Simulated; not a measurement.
**Ge (omega type): a single-point run**

The task is a single-point run on Ge (omega type). The structure is shown as the input types it.

Method: DFT, PBE, all-electron LAPW, scalar-relativistic.

2 further runs of the same task are left out: 1 for a known fault of the program, 1 that didn't finish.

### 1 Starting point

The structure is hexagonal, space group P6/mmm (No. 191). Conventional cell: a = 3.165 Å, b = 3.165 Å, c = 1.799 Å, α = 90.00°, β = 90.00°, γ = 120.00°. Around Ge (site symmetry 6/mmm) lie 14 Ge at 1.80 to 2.04 Å. Ge (site symmetry -6m2) has 11 Ge at 1.80 to 2.04 Å as nearest neighbours.

Coordinates:

```
Ge
1.0
     3.16481    0.00000    0.00000
    -1.58240    2.74080    0.00000
     0.00000    0.00000    1.79864
Ge
3
Direct
  0.00000 0.00000 0.00000
  0.33333 0.66667 0.50000
  0.66667 0.33333 0.50000
```

### 2 Running it

Contents of input.yaml:

```yaml
crystal:
  lattice:
    - [3.16480647, 0.0, 0.0]
    - [-1.58240323, 2.7408028, 0.0]
    - [0.0, 0.0, 1.79864285]
  atoms:
    - { symbol: Ge, position: [0.0, 0.0, 0.0] }
    - { symbol: Ge, position: [0.3333333333, 0.6666666667, 0.5] }
    - { symbol: Ge, position: [0.6666666667, 0.3333333333, 0.5] }
kpoints:
  mp_grid: { grid: [8, 8, 10] }
scf:
  occupations: { method: fermi_dirac, width: 0.08 }
  max_iter: 75
hamiltonian:
  xc: pbe
  pseudopotentials: { kind: all_electron, lapw: { basis_error: 0.001 } }
output:
  forces: true
  stress: true
  eigenvalues: true
  populations: true
```

The run is started by

```
dft run input.yaml --threads 1 --pin off --max-ram 3072MiB --backend cpu --events-out ev --progress --plain --runs-dir out
```

What happens when this is run?

The run converged and reported no error. It gives a pressure of 1656 GPa, which is large; a structure far from rest gives such values too, whatever the setting.

The structure is squeezed far below its natural size. The shortest distance in the input is 1.80 Å.

The cure: use the intended lattice or bond lengths.

Timing: of two timed runs behind this (inputs of 3 atoms), the shorter took 31 s of wall time and the longer 37 s, on one thread of Arm Neoverse V1. The hosts were shared with other jobs. The program was a development build.
